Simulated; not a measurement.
**O started in the widest void in chalcopyrite CdSiP2, 65 atoms, charge +1**

These are results of DFT, PBEsol, PAW, plane waves, not measurements.

Command:

```sh
dft run in.yaml --threads 8 --pin off --max-ram 118750MiB --runs-dir r --events-out ev --progress --plain --backend cuda --devices 0, --max-vram 170GiB
```

The input less its lattice and atoms (starting moments on atoms near the defect: 1 μB in all):

```yaml
crystal:
  symmetry: { detect: false }
kpoints:
  mp_grid: { grid: [1, 1, 1], shift: [0.25, 0.25, 0.25] }
hamiltonian:
  xc: pbesol
total_charge: 1
magnetization:
  spin_polarized: true
scf:
  occupations: { method: fermi_dirac, width: 0.01 }
relax:
  f_tol: 0.03
  max_steps: 80
  escape_saddle: false
  adjacent_minimum: "off"
output:
  forces: true
  eigenvalues: true
  populations: true
  charged_corrections: { epsilon: 10 }
```

Start:

```
Cd Si P O
1.0
    11.28946   -0.00006   -0.00003
    -0.00006   11.28946   -0.00003
    -0.00003   -0.00003   10.50063
Cd Si P O
16 16 32 1
Direct
  0.99990 0.00005 0.99687
  0.99900 0.49690 0.99606
  0.49894 0.99877 0.99702
  0.50086 0.50030 0.00154
  0.00115 0.24957 0.25039
  0.99954 0.75149 0.24796
  0.49960 0.25010 0.24912
  0.49871 0.75354 0.25011
  0.25066 0.99796 0.75088
  0.24970 0.49809 0.74879
  0.74953 0.99999 0.74919
  0.74800 0.50272 0.75043
  0.24731 0.25223 0.50078
  0.25075 0.75091 0.50042
  0.74755 0.24983 0.49998
  0.75282 0.74964 0.50328
  0.99634 0.99972 0.50465
  0.00182 0.50200 0.49964
  0.49973 0.99894 0.50024
  0.50052 0.49989 0.49799
  0.24930 0.99536 0.24989
  0.24905 0.49818 0.25079
  0.75032 0.99872 0.25219
  0.74640 0.49767 0.24972
  0.24819 0.24653 0.99742
  0.24703 0.74738 0.00122
  0.74521 0.25171 0.99894
  0.75152 0.75285 0.00215
  0.00260 0.25014 0.74821
  0.00054 0.74605 0.75224
  0.50126 0.25006 0.74825
  0.50016 0.74903 0.74875
  0.14567 0.12341 0.12499
  0.14739 0.62514 0.12844
  0.64728 0.12332 0.12721
  0.64753 0.62433 0.12254
  0.10452 0.12323 0.62241
  0.10209 0.62242 0.62700
  0.60190 0.12845 0.62650
  0.60521 0.62356 0.62363
  0.35235 0.37599 0.12845
  0.35739 0.87771 0.12540
  0.85684 0.37478 0.12309
  0.85389 0.87932 0.12526
  0.37552 0.10238 0.37703
  0.37576 0.60181 0.37646
  0.87829 0.10506 0.37171
  0.87524 0.60411 0.37498
  0.12295 0.39787 0.37424
  0.12188 0.89656 0.37529
  0.62148 0.39772 0.37637
  0.62558 0.89445 0.37570
  0.12264 0.35179 0.87583
  0.12759 0.85535 0.87637
  0.62450 0.35360 0.87753
  0.62646 0.85355 0.87230
  0.39480 0.37563 0.62447
  0.39815 0.87369 0.62620
  0.89609 0.37686 0.62390
  0.89484 0.87654 0.62563
  0.37232 0.14767 0.87425
  0.37691 0.64575 0.87559
  0.87785 0.14415 0.87410
  0.87515 0.64923 0.87493
  0.62346 0.37262 0.62406
```

Steps:

| step | energy less the first (eV) | largest force component (eV/Å) |
| --- | --- | --- |
| start | 0.000 | 1.277 |
| 1 | -0.714 | 0.884 |
| 2 | -0.979 | 0.659 |
| 3 | -1.171 | 0.811 |
| 4 | -1.383 | 1.101 |
| 5 | -1.588 | 1.113 |
| 6 | -1.625 | 2.271 |
| 7 | -1.848 | 0.347 |
| 8 | -1.947 | 0.173 |
| 9 | -1.954 | 0.100 |
| 10 | -1.957 | 0.024 |

A structure on the way, about -0.98 eV from the start:

```xyz
65
Lattice="11.2895 -0.0001 0.0000 -0.0001 11.2895 0.0000 0.0000 0.0000 10.5006" Properties=species:S:1:pos:R:3 pbc="T T T"
Cd    0.0013    0.0292    0.0253
Cd    0.0000    5.6726    0.0225
Cd    5.6186    0.0553    0.0089
Cd    5.6389    5.6983    0.0184
Cd    0.0132    2.8231    2.6409
Cd    0.0057    8.4469    2.6311
Cd    5.6379    2.7738    2.6468
Cd    5.6202    8.4116    2.6387
Cd    2.8329    0.0361    7.9460
Cd    2.7331    5.6972    7.9436
Cd    8.4801    0.0137    7.8993
Cd    8.4666    5.6188    7.8001
Cd    2.7635    2.7951    5.2424
Cd    2.8304    8.4457    5.2164
Cd    8.5207    2.7919    5.3459
Cd    8.4639    8.4541    5.2625
Si    0.0127   11.2711    5.2573
Si    0.0533    5.6672    5.2371
Si    5.5931   11.2339    5.2000
Si    5.6781    5.5194    5.3629
Si    2.8135   11.2817    2.5991
Si    2.8870    5.6749    2.6118
Si    8.4616   11.2785    2.6215
Si    8.5022    5.6421    2.6271
Si    2.8771    2.8112   10.4706
Si    2.8139    8.4936   10.4974
Si    8.4926    2.8338   10.4952
Si    8.4738    8.4807   10.4779
Si    0.0466    2.8118    7.8794
Si   11.2819    8.4917    7.8796
Si    5.6939    2.9635    7.6964
Si    5.6117    8.5235    7.8690
P     1.6665    1.4336    1.3086
P     1.6571    7.0436    1.2967
P     7.2956    1.4160    1.3129
P     7.3112    7.0630    1.3263
P     1.1773    1.3617    6.5853
P     1.1725    7.1022    6.5564
P     6.7511    1.2951    6.5415
P     6.7552    7.0941    6.5856
P     4.0360    4.2071    1.3011
P     3.9971    9.8587    1.3065
P     9.6455    4.2224    1.3165
P     9.6433    9.8594    1.3146
P     4.1805    1.1581    3.9253
P     4.2800    6.7631    3.9953
P     9.8594    1.1658    3.9599
P     9.8760    6.8131    3.9501
P     1.4403    4.4855    3.9042
P     1.4074   10.1039    3.9261
P     7.0628    4.4348    3.9230
P     7.0409   10.0783    3.9260
P     1.4005    3.9825    9.2279
P     1.3801    9.6512    9.1972
P     7.0169    3.9957    9.2123
P     7.0191    9.6691    9.2020
P     4.2572    4.2703    6.5842
P     4.3961    9.9005    6.5723
P    10.2143    4.2317    6.5667
P    10.0940    9.8741    6.5710
P     4.3160    1.7160    9.1192
P     4.2116    7.3124    9.1906
P     9.8763    1.6627    9.1787
P     9.8554    7.2728    9.1588
O     7.1045    4.1336    6.4873
```

End:

```xyz
65
Lattice="11.2895 -0.0001 0.0000 -0.0001 11.2895 0.0000 0.0000 0.0000 10.5006" Properties=species:S:1:pos:R:3 pbc="T T T"
Cd   11.2867    0.0082   10.4996
Cd    0.0324    5.6819    0.0235
Cd    5.6264    0.0275    0.0328
Cd    5.6069    5.6969    0.0638
Cd   11.2812    2.8321    2.6091
Cd   11.2843    8.4543    2.6503
Cd    5.6213    2.8018    2.5569
Cd    5.6260    8.4078    2.6556
Cd    2.8876    0.1066    7.9628
Cd    2.7135    5.7133    7.9734
Cd    8.4663    0.0045    7.8861
Cd    8.4423    5.6352    8.0372
Cd    2.7243    2.7548    5.1823
Cd    2.8827    8.3688    5.2168
Cd    8.5120    2.8705    5.1419
Cd    8.4540    8.4267    5.2839
Si    0.0091   11.2572    5.2708
Si   11.2670    5.6433    5.2510
Si    5.6081   11.2447    5.2050
Si    5.9142    5.3364    5.5183
Si    2.8145   11.2819    2.6319
Si    2.8672    5.6888    2.6856
Si    8.4630   11.2511    2.6320
Si    8.4868    5.6514    2.5442
Si    2.8592    2.8274   10.4805
Si    2.8109    8.4840   10.4920
Si    8.4802    2.7945    0.0086
Si    8.4768    8.5109   10.4717
Si    0.0022    2.8230    7.8491
Si    0.0052    8.5002    7.8663
Si    5.9547    3.1761    7.4547
Si    5.6106    8.5254    7.8606
P     1.6469    1.4025    1.3055
P     1.6662    7.0708    1.3450
P     7.3185    1.3798    1.3289
P     7.3115    7.0898    1.2856
P     1.1620    1.3637    6.5814
P     1.1427    7.0692    6.5505
P     6.8242    1.3072    6.4921
P     6.8157    7.0885    6.6546
P     3.9567    4.2475    1.3241
P     3.9937    9.8521    1.3317
P     9.6640    4.2312    1.2617
P     9.6566    9.8688    1.3150
P     4.2232    1.1723    3.9059
P     4.3455    6.6918    4.0412
P     9.9079    1.1284    3.9190
P     9.8411    6.8055    3.9283
P     1.3789    4.4873    3.9147
P     1.4221   10.0756    3.9612
P     7.0751    4.4472    3.7606
P     7.0427   10.0627    3.9367
P     1.3648    3.9652    9.2191
P     1.4197    9.6771    9.1678
P     6.9558    3.9370    9.3383
P     7.0166    9.6793    9.1944
P     4.1572    4.2222    6.5807
P     4.4005    9.9082    6.5656
P    10.0897    4.2414    6.5908
P    10.0860    9.8691    6.5658
P     4.3407    1.7385    9.1962
P     4.2250    7.3165    9.1942
P     9.8741    1.6420    9.1715
P     9.9150    7.3326    9.2095
O     6.8683    4.2153    6.4660
```

The calculation finished and met its thresholds.

Time: 13 s of wall time on one NVIDIA GB200 with 8 processor threads, on a host shared with other runs; peak host memory 2.1 GiB.

Task: How much energy did the relaxation gain, and which atom moved most?

Result: 1.96 eV in 10 steps, from a start with small random displacements (neighbours that lie too close to an added atom are first pushed off); atom 31 (Si) moved 0.61 Å, the median atom 0.06 Å (drift of the whole cell removed).

The moment started at 1 μB and ended at 1.0 μB; no other spin state is shown. The one k point has no symmetry partners, which can distort the end along one axis.
